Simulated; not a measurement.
This run works on a generated trial structure, not on a known crystal.

Input and command of a plane-wave DFT calculation:

```yaml
crystal:
  lattice:
    - [2.47081093, 1.42652336, 4.49181742]
    - [-2.47081093, 1.42652336, 4.49181742]
    - [0.0, -2.85304671, 4.49181742]
  atoms:
    - { symbol: Ho, position: [0.17080306, 0.17080306, 0.17080306] }
    - { symbol: Ho, position: [0.82919694, 0.82919694, 0.82919694] }
    - { symbol: As, position: [0.0, 0.0, 0.0] }
    - { symbol: As, position: [0.5, 0.5, 0.5] }
basis:
  ecutwfc: 690
kpoints:
  mp_grid: { grid: [5, 5, 5] }
hamiltonian:
  xc: pbe
  pseudopotentials:
    kind: paw
    paw: { Ho: "pseudopotentials/pbe/nc/lanthanide_3plus/Ho.nc.paw" }
scf:
  occupations: { method: gaussian, width: 0.2 }
  lower_state_search: "off"
output:
  forces: true
  stress: true
  eigenvalues: true
relax:
  adjacent_minimum: "off"
  f_tol: 0.08
  max_steps: 16
  cell: { stress_tol: 0.8 }
```

```bash
dft run input.yaml --threads 1 --pin off --max-ram 2816MiB --backend cpu --events-out ev --progress --plain --runs-dir out
```

Processor: Arm Neoverse V2, 1 thread, on a host shared with other jobs.

Question: How long does it run, and how much memory does it take?

Answer: About 85 s, peak memory 0.45 GiB. It solves 32 bands at 19 k points (after reduction by symmetry) with about 3755 plane waves (on the last cell), in 79 SCF iterations over 11 ionic steps.

With its 4f electrons in the core of a norm-conserving potential, the lanthanide is trivalent by construction, without f bands, f moments or other valences.
